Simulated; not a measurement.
Computed with DFT PBE, scalar-relativistic, plane waves, PAW. Cutoff 420 eV, Γ-centred meshes of about 0.25 Å⁻¹ or finer for metals and 0.3 Å⁻¹ for insulators (2π included), Gaussian smearing. No spin polarisation.

All energies are static (0 K, no zero-point motion).

Compare these two cells of ScAl2N3, each relaxed at this level.

A.

```xyz
6
Lattice="-1.4867 2.1625 4.4593 1.4867 -2.1625 4.4593 1.4867 2.1625 -4.4593" Properties=species:S:1:pos:R:3 pbc="T T T"
Sc    0.0000    0.0000    0.0000
Al    0.0000    0.0000    5.9579
Al    0.0000    0.0000    2.9606
N     0.0000    2.1625    2.8582
N     1.4867    0.0000    1.6011
N     0.0000    2.1625    0.0000
```

B.

```xyz
6
Lattice="2.9966 0.0000 0.0000 -1.4983 2.5951 0.0000 0.0000 0.0000 7.3074" Properties=species:S:1:pos:R:3 pbc="T T T"
Sc    0.0000    0.0000    0.0000
Al    1.4983    0.8650    4.8264
Al    0.0000    1.7301    2.4811
N     0.0000    1.7301    5.9631
N     1.4983    0.8650    1.3444
N     0.0000    0.0000    3.6537
```

**Question.** Which is lower in energy, and by how much?

**Answer.** B is lower, by 25 meV/atom. A has Sc and Al ordered on rock salt sites, space group Immm (No. 71), 9.6 Å³/atom and a gap of 1.39 eV on its mesh; B has Sc and Al ordered on rock salt sites, space group P-3m1 (No. 164), 9.5 Å³/atom and a gap of 1.07 eV. Counting N atoms around Al and Sc (those within 1.25 times the shortest such distance or 1.15 times the sum of covalent radii, 1.27 where that leaves under three), A and B both have Sc 6, Al 6. Both come from trial cells of a structure search, whose lowest cell (Cmc2_1, 11.7 Å³/atom) lies 88 meV/atom below the lower of the two.

Kohn–Sham gaps at this level usually fall short of measured ones. With atoms moved at random, B came back. A had no clear such test and can be a saddle point. Some candidate types were left out of the draw beforehand, so a known form may be missing.

Run times: 3 of the runs behind this (PBE cell relaxation; inputs of 6 to 12 atoms) took 15 to 66 s of wall time each, on one thread of Intel Xeon 6975P-C (Granite Rapids). Launch command: `dft run input.yaml --threads 1 --pin off --max-ram 2560MiB --backend cpu --events-out ev --progress --plain --runs-dir out`. The hosts were shared with other jobs. The program was a development build.
